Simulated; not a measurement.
Method: DFT PBE, scalar-relativistic, plane waves, PAW. All cells share a 420 eV cutoff and Γ-centred k meshes spaced at most about 0.3 Å⁻¹ (2π included). No spin polarisation.

Formation energies are uncorrected and refer to the elements' standard structures at the same level (N₂ as a molecule).

Temperature and zero-point effects are left out. Kohn–Sham gaps at this level usually fall short of measured ones.

The competitors are the elements and 5 reference phases of this chemical system (from databases or known types: Al2InN3, AlIn2N3, AlInN2, AlN, InN), relaxed at the same level; other known phases may be missing.

Task: Find a crystal containing Al, In and N that lies within 0.1 eV/atom of the hull of database phases or under it, with a gap near 2.2 eV.

Result: Al5InN6, space group P-4m2 (No. 115), at -1.064 eV/atom against the elements, with a gap of 2.18 eV on its mesh. Around Al on a site of symmetry 2mm lie 4 N at 1.92 Å; Al on a site of symmetry -4m2 is surrounded by 4 N at 1.92 Å; In is surrounded by 4 N at 2.14 Å; around N on its first site lie 4 Al at 1.92 Å; 3 more sites not described.

```
Al In N
1.0
     3.18478    0.00000    0.00000
     0.00000    3.18478    0.00000
     0.00000    0.00000   13.54596
Al In N
5 1 6
Direct
  0.00000 0.00000 0.84165
  0.50000 0.50000 0.00000
  0.00000 0.00000 0.15835
  0.50000 0.50000 0.31691
  0.50000 0.50000 0.68309
  0.00000 0.00000 0.50000
  0.50000 0.00000 0.07917
  0.00000 0.50000 0.23755
  0.50000 0.00000 0.39420
  0.00000 0.50000 0.60580
  0.50000 0.00000 0.76245
  0.00000 0.50000 0.92083
```

The lowest competing mixture:

```tsv
phase	space group	source	share of atoms	ΔE_f (eV/atom)
In	-	element	0.0833	-0.0017
N₂ gas	-	element	0.0833	0.000
AlN	P6_3mc (No. 186)	COD	0.8333	-1.368
```

The lowest database cell of In (-0.0017) lies slightly below the reference, hence the non-zero entry.

The candidate lies 76 meV/atom above it (77 meV/atom from unrounded values). The candidate matches no cell in the subsets of the Crystallography Open Database and the Materials Project at hand. At finite temperature the entropy of the gas favours decomposition further. Checks: no imaginary mode on a 2×2×1 q mesh. The answer needn't be unique; the calculation gave this one.
